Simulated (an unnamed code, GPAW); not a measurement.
CsBr: GLLB-SC, run from Python

These are simulated results from GPAW 26.7.0, not measurements. The cell was built from a prototype and was relaxed with r2SCAN in plane waves (unnamed code). Not every such cell is a known phase. All runs are without spin polarisation.

The symmetry is Fm-3m (No. 225, cubic); conventional cell a = 7.314 Å, 48.91 Å³ an atom. Cs has 6 Br at 3.66 Å; Br has 6 Cs at 3.66 Å.

GLLB-SC is a model potential. Its fundamental gap is the Kohn-Sham gap plus a derivative discontinuity, which the script evaluates at the band edges among the listed k points. Its total energy isn't variational and serves nothing here.

The script, run.py:

```python
import json
from ase import Atoms
from gpaw import GPAW, PW, FermiDirac

atoms = Atoms(['Cs', 'Br'],
              cell=[[0.0, 3.656962, 3.656962], [3.656962, 0.0, 3.656962], [3.656962, 3.656962, 0.0]],
              scaled_positions=[[0.0, -0.0, -0.0], [0.5, 0.5, 0.5]],
              pbc=True)
calc = GPAW(mode=PW(400), xc='GLLBSC', kpts={'size': (4, 4, 4), 'gamma': True},
            occupations=FermiDirac(0.02), maxiter=100, legacy_gpaw=True, txt='gpaw.txt')
atoms.calc = calc
res = {'energy': atoms.get_potential_energy(force_consistent=True)}
res['electrons'] = calc.get_number_of_electrons()
res['k'] = calc.get_ibz_k_points().tolist()
res['levels'] = [calc.get_eigenvalues(kpt=i).tolist() for i in range(len(res['k']))]
points = [[0.0, 0.0, 0.0], [0.5, 0.0, 0.5], [0.625, 0.25, 0.625], [0.375, 0.375, 0.75], [0.5, 0.5, 0.5], [0.5, 0.25, 0.75]]
bands = calc.fixed_density(kpts=points, symmetry='off', nbands=round(res['electrons']) // 2 + 6, convergence={'bands': -2}, txt='bands.txt')
res['points'] = [bands.get_eigenvalues(kpt=i).tolist() for i in range(len(points))]
homo, lumo = bands.get_homo_lumo()
potential = calc.hamiltonian.xc.response.calculate_discontinuity_potential(homo, lumo)
res['discontinuity'] = bands.hamiltonian.xc.response.calculate_discontinuity(potential)
json.dump(res, open('results.json', 'w'))
print('free energy (eV):', round(res['energy'], 5))
```

Command: `python run.py`.

The log gpaw.txt, trimmed of paths, versions and times, then the last line on the terminal. An iter line gives the energy in eV and the logarithms of the changes of orbitals (plane waves alone) and density (c: converged):

```
___ ___ ___ _ _ _
 |   |   |_  | | | |

 | | | | | . | | | |

 |__ |  _|___|_____|  26.7.0
 |___|_|

Input parameters:
  kpts: {gamma: True,
         size: (4, 4, 4)}
  maxiter: 100
  mode: {ecut: 400.0,
         name: pw}
  occupations: {fixmagmom: False,
                name: fermi-dirac,
                width: 0.02}
  xc: GLLBSC

System changes: positions, numbers, cell, pbc, initial_charges, initial_magmoms

Initialize ...

species:
  Cs:
    name:    Caesium
    Z:       55.0
    valence: 9
    core:    46
    charge:  0.0  # [|e|]
    compensation charges:
      type: gauss
      rc: 0.33  # [Å]
      lmax: 2
    cutoffs:
      filter: 2.06  # [Å]
      core: 2.51  # [Å]
    projectors
    | kind |    occ | energy [eV] | rcut [Å] |

    |------|--------|-------------|----------|

    |   5s |  2.000 |     -26.300 |    1.164 |

    |   6s |  1.000 |      -2.756 |    1.164 |

    |   5p |  6.000 |     -13.212 |    1.058 |

    |    p |        |      13.999 |    1.058 |

    |    d |        |       0.000 |    1.058 |

    Using partial waves for Cs as LCAO basis

  Br:
    name:    Bromine
    Z:       35.0
    valence: 7
    core:    28
    charge:  0.0  # [|e|]
    compensation charges:
      type: gauss
      rc: 0.35  # [Å]
      lmax: 2
    cutoffs:
      filter: 1.98  # [Å]
      core: 2.38  # [Å]
    projectors
    | kind |    occ | energy [eV] | rcut [Å] |

    |------|--------|-------------|----------|

    |   4s |  2.000 |     -23.401 |    1.111 |

    |   4p |  5.000 |     -11.410 |    1.111 |

    |    s |        |       3.810 |    1.111 |

    |    p |        |      15.801 |    1.111 |

    |    d |        |       0.000 |    1.111 |

    Using partial waves for Br as LCAO basis

Reference energy: -282569.775458  # eV

Spin-paired calculation

Convergence criteria:
 Maximum [total energy] change in last 3 cyles: 0.0005 eV / valence electron
 Maximum integral of absolute [dens]ity change: 0.0001 electrons / valence electron
 Maximum integral of absolute [eigenst]ate change: 4e-08 eV^2 / valence electron
 Maximum number of scf [iter]ations: 100
 (Square brackets indicate name in SCF output, whereas a 'c' in
 the SCF output indicates the quantity has converged.)

Symmetries present (total): 48

  ( 1  0  0)  ( 1  0  0)  ( 1  0  0)  ( 1  0  0)  ( 1  0 -1)  ( 1  0 -1)
  ( 1  0 -1)  ( 1 -1  0)  ( 0  1  0)  ( 0  0  1)  ( 1  0  0)  ( 1 -1  0)
  ( 1 -1  0)  ( 1  0 -1)  ( 0  0  1)  ( 0  1  0)  ( 1 -1  0)  ( 1  0  0)

  ( 1  0 -1)  ( 1  0 -1)  ( 1 -1  0)  ( 1 -1  0)  ( 1 -1  0)  ( 1 -1  0)
  ( 0  1 -1)  ( 0  0 -1)  ( 1  0  0)  ( 1  0 -1)  ( 0 -1  1)  ( 0 -1  0)
  ( 0  0 -1)  ( 0  1 -1)  ( 1  0 -1)  ( 1  0  0)  ( 0 -1  0)  ( 0 -1  1)

  ( 0  1  0)  ( 0  1  0)  ( 0  1  0)  ( 0  1  0)  ( 0  1 -1)  ( 0  1 -1)
  ( 1  0  0)  ( 0  1 -1)  ( 0  0  1)  (-1  1  0)  ( 1  0 -1)  ( 0  1  0)
  ( 0  0  1)  (-1  1  0)  ( 1  0  0)  ( 0  1 -1)  ( 0  0 -1)  (-1  1  0)

  ( 0  1 -1)  ( 0  1 -1)  ( 0  0  1)  ( 0  0  1)  ( 0  0  1)  ( 0  0  1)
  ( 0  0 -1)  (-1  1  0)  ( 1  0  0)  ( 0  1  0)  ( 0 -1  1)  (-1  0  1)
  ( 1  0 -1)  ( 0  1  0)  ( 0  1  0)  ( 1  0  0)  (-1  0  1)  ( 0 -1  1)

  ( 0  0 -1)  ( 0  0 -1)  ( 0  0 -1)  ( 0  0 -1)  ( 0 -1  1)  ( 0 -1  1)
[... 1 lines left out ...]
  ( 0  1 -1)  ( 1  0 -1)  (-1  0  0)  ( 0 -1  0)  ( 0 -1  0)  (-1  0  1)

  ( 0 -1  1)  ( 0 -1  1)  ( 0 -1  0)  ( 0 -1  0)  ( 0 -1  0)  ( 0 -1  0)
  ( 0 -1  0)  (-1  0  1)  ( 1 -1  0)  ( 0  0 -1)  ( 0 -1  1)  (-1  0  0)
  ( 1 -1  0)  ( 0  0  1)  ( 0 -1  1)  (-1  0  0)  ( 1 -1  0)  ( 0  0 -1)

  (-1  1  0)  (-1  1  0)  (-1  1  0)  (-1  1  0)  (-1  0  1)  (-1  0  1)
  ( 0  1  0)  ( 0  1 -1)  (-1  0  1)  (-1  0  0)  ( 0  0  1)  ( 0 -1  1)
  ( 0  1 -1)  ( 0  1  0)  (-1  0  0)  (-1  0  1)  ( 0 -1  1)  ( 0  0  1)

  (-1  0  1)  (-1  0  1)  (-1  0  0)  (-1  0  0)  (-1  0  0)  (-1  0  0)
  (-1  1  0)  (-1  0  0)  ( 0  0 -1)  ( 0 -1  0)  (-1  1  0)  (-1  0  1)
  (-1  0  0)  (-1  1  0)  ( 0 -1  0)  ( 0  0 -1)  (-1  0  1)  (-1  1  0)

64 k-points: 4 x 4 x 4 Monkhorst-Pack grid + [1/8,1/8,1/8]
8 k-points in the irreducible part of the Brillouin zone
       k-points in crystal coordinates                weights
   0:     0.00000000    0.00000000    0.00000000          1/64
   1:     0.25000000    0.25000000    0.00000000          6/64
   2:     0.25000000    0.25000000    0.25000000          8/64
   3:     0.50000000    0.25000000   -0.25000000          6/64
   4:     0.50000000    0.25000000    0.25000000         12/64
   5:     0.50000000    0.50000000    0.00000000          3/64
   6:     0.50000000    0.50000000    0.25000000         24/64
   7:     0.50000000    0.50000000    0.50000000          4/64

Wave functions: Plane wave expansion
  Cutoff energy: 400.000 eV
  Number of coefficients (min, max): 1768, 1812
  Pulay-stress correction: 0.000000 eV/Ang^3 (de/decut=0.000000)
  Using FFTW library
  ScaLapack parameters: grid=1x1, blocksize=None
  Wavefunction extrapolation:
    Improved wavefunction reuse through dual PAW basis

Occupation numbers: Fermi-Dirac:
  width: 0.0200  # eV

Eigensolver
   Davidson(niter=2)

Densities:
  Coarse grid: 24*24*24 grid
  Fine grid: 48*48*48 grid
  Total Charge: 0.000000

Density mixing:
  Method: separate
  Backend: msr1
  Linear mixing parameter: 0.05
  old densities: 10
  Width of damping distribution: 1.1
  Damping of long wavelength oscillations: 20

Hamiltonian:
  XC and Coulomb potentials evaluated on a 48*48*48 grid
  Using the GLLBSC Exchange-Correlation functional
  External potential:
    NoExternalPotential

XC parameters: GLLBSC functional being used consists of
  -----------------------------------------------------------------------
  | Weight | Module     | Description                                   |

  -----------------------------------------------------------------------
  |  1.000 | SCREENING  | GGA_X_PBE_SOL with 2 nearest neighbor stencil |

  |  1.000 | RESPONSE   | eps=0.0500 eV                                 |

  |  1.000 | XC         | GGA_C_PBE_SOL with 2 nearest neighbor stencil |

  -----------------------------------------------------------------------

Total number of cores used: 1

Number of atoms: 2
Number of atomic orbitals: 9
Number of bands in calculation: 9
Number of valence electrons: 16
Bands to converge: occupied

... initialized

Initializing position-dependent things.

Density initialized from atomic densities
Creating initial wave functions:
  9 bands from LCAO basis set
Positions:
   0 Cs     0.000000    0.000000    0.000000    ( 0.0000,  0.0000,  0.0000)
   1 Br     3.656962    3.656962    3.656962    ( 0.0000,  0.0000,  0.0000)

Unit cell:
           periodic     x           y           z      points  spacing
  1. axis:    yes    0.000000    3.656962    3.656962    24     0.1759
  2. axis:    yes    3.656962    0.000000    3.656962    24     0.1759
  3. axis:    yes    3.656962    3.656962    0.000000    24     0.1759

  Lengths:   5.171725   5.171725   5.171725
  Angles:   60.000000  60.000000  60.000000

Effective grid spacing dv^(1/3) = 0.1920

iter:   1    -8.768329
iter:   2    -6.883289   -1.01  -1.08
iter:   3    -6.383913   -0.91  -1.10
iter:   4    -6.598522   -2.11  -1.16
iter:   5    -6.570835   -2.12  -1.36
iter:   6    -6.409841   -2.62  -1.78
iter:   7    -6.420352   -3.43  -1.74
iter:   8    -6.405020   -4.16  -1.77
iter:   9    -6.396199   -4.65  -1.98
iter:  10    -6.369061   -4.18  -2.14
iter:  11    -6.371604   -5.44  -2.97
iter:  12    -6.371330c  -5.12  -2.89
iter:  13    -6.371146c  -6.61  -3.55
iter:  14    -6.370986c  -7.57c -4.45c

Converged after 14 iterations.

Energy contributions relative to reference atoms: (reference = -282569.775458)

Kinetic:         +3.606298
Potential:       -2.591758
External:        +0.000000
XC:              -7.343811
Entropy (-ST):   -0.000000
Local:           -0.041716
SIC:             +0.000000
--------------------------
Free energy:     -6.370986
Extrapolated:    -6.370986

GLLBSC response reference energy: -2.12211 eV (from HOMO)

Showing only first 2 kpts
 Kpt  Band  Eigenvalues  Occupancy
  0     6     -2.14189    2.00000
  0     7     -2.14189    2.00000
  0     8      3.61285    0.00000

  1     6     -2.14517    2.00000
  1     7     -2.14517    2.00000
  1     8      4.67366    0.00000

Fermi level: 0.47984

Gap: 5.735 eV
Transition (v -> c):
  (s=0, k=5, n=7, [0.50, 0.50, 0.00]) -> (s=0, k=0, n=8, [0.00, 0.00, 0.00])
Direct/indirect transitions are different
Direct gap: 5.755 eV
Transition at: (s=0, k=0, n=7, [0.00, 0.00, 0.00])

free energy (eV): -6.37099
```

The gap in the log is over the mesh alone; results.json adds the listed points. GLLB-SC gives a gap of 8.60 eV (5.735 eV Kohn-Sham over the listed points plus 2.867 eV discontinuity). On the same cell, plane-wave PBE (unnamed code, 6×6×6 k points and the special points) gives a gap of 4.35 eV and r2SCAN a gap of 4.91 eV; on shared hosts these took about 2.2 and 5.8 core-seconds on the 2-atom cell. Spin-orbit coupling, left out in all these runs, can cut or reorder the gap by tenths of an eV, up to about 1 eV with Pb or Bi.

Spin-orbit coupling is left out.
